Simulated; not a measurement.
# BP: the cost of one run

Method: DFT PBE, plane waves, PAW, scalar-relativistic, no spin polarisation.

### Step 1. The structure to begin with

The cell holds 16 atoms (B8P8): a = 3.094 Å, b = 3.104 Å, c = 34.910 Å, α = 90.00°, β = 90.00°, γ = 119.81°.

As a file:

```
CELL_PARAMETERS angstrom
3.09394 0.00000 0.00000
-1.54334 2.69322 0.00000
0.00000 0.00000 34.91044
ATOMIC_POSITIONS crystal
B 0.89297 0.12019 0.23446
B 0.53319 0.45788 0.30783
B 0.21986 0.77927 0.38228
B 0.89096 0.12258 0.45377
B 0.54592 0.42854 0.52687
B 0.21621 0.76715 0.60104
B 0.87605 0.10649 0.67482
B 0.53467 0.42398 0.74574
P 0.54621 0.46300 0.25339
P 0.23381 0.79809 0.32591
P 0.87220 0.09692 0.40074
P 0.52648 0.43986 0.47237
P 0.20928 0.75813 0.54374
P 0.87684 0.08000 0.61904
P 0.56498 0.44783 0.69044
P 0.24079 0.76277 0.76554
```

### Step 2. The run

input.yaml

```yaml
crystal:
  lattice:
    - [3.093941, 0.0, 0.0]
    - [-1.543342, 2.693224, 0.0]
    - [0.0, 0.0, 34.9104442]
  atoms:
    - { symbol: B, position: [0.892968, 0.120192, 0.23446018] }
    - { symbol: B, position: [0.533189, 0.457885, 0.30782588] }
    - { symbol: B, position: [0.21986, 0.77927, 0.38227805] }
    - { symbol: B, position: [0.890962, 0.122583, 0.45377317] }
    - { symbol: B, position: [0.545915, 0.42854, 0.52686892] }
    - { symbol: B, position: [0.216213, 0.767154, 0.60103701] }
    - { symbol: B, position: [0.876053, 0.106489, 0.67481637] }
    - { symbol: B, position: [0.534671, 0.42398, 0.74574001] }
    - { symbol: P, position: [0.546209, 0.462999, 0.25339198] }
    - { symbol: P, position: [0.233809, 0.798087, 0.3259121] }
    - { symbol: P, position: [0.872204, 0.09692, 0.40073888] }
    - { symbol: P, position: [0.526482, 0.439864, 0.47237189] }
    - { symbol: P, position: [0.209285, 0.75813, 0.5437449] }
    - { symbol: P, position: [0.876845, 0.080001, 0.61903933] }
    - { symbol: P, position: [0.564977, 0.447828, 0.69043643] }
    - { symbol: P, position: [0.24079, 0.762768, 0.76553982] }
kpoints:
  mp_grid: { grid: [5, 5, 1] }
magnetization:
  spin_polarized: false
scf:
  occupations: { method: cold, width: 0.15 }
hamiltonian:
  pseudopotentials: { kind: paw }
  xc: pbe
basis:
  ecutwfc: 420
md:
  timestep: 1.0
  n_steps: 60
  ensemble: nvt_nose_hoover
  temperature: 2000.0
  initial_velocities: maxwell_boltzmann
  seed: 568880
```

Command:

```sh
$ dft run input.yaml --threads 2 --pin off --max-ram 2560MiB --backend cpu --events-out ev --progress --plain --runs-dir out
```

**Question.** How long does this run take on 2 threads of Arm Neoverse N1, shared host, and how much memory does it need?

About 12 min, with a peak of 0.7 GiB.
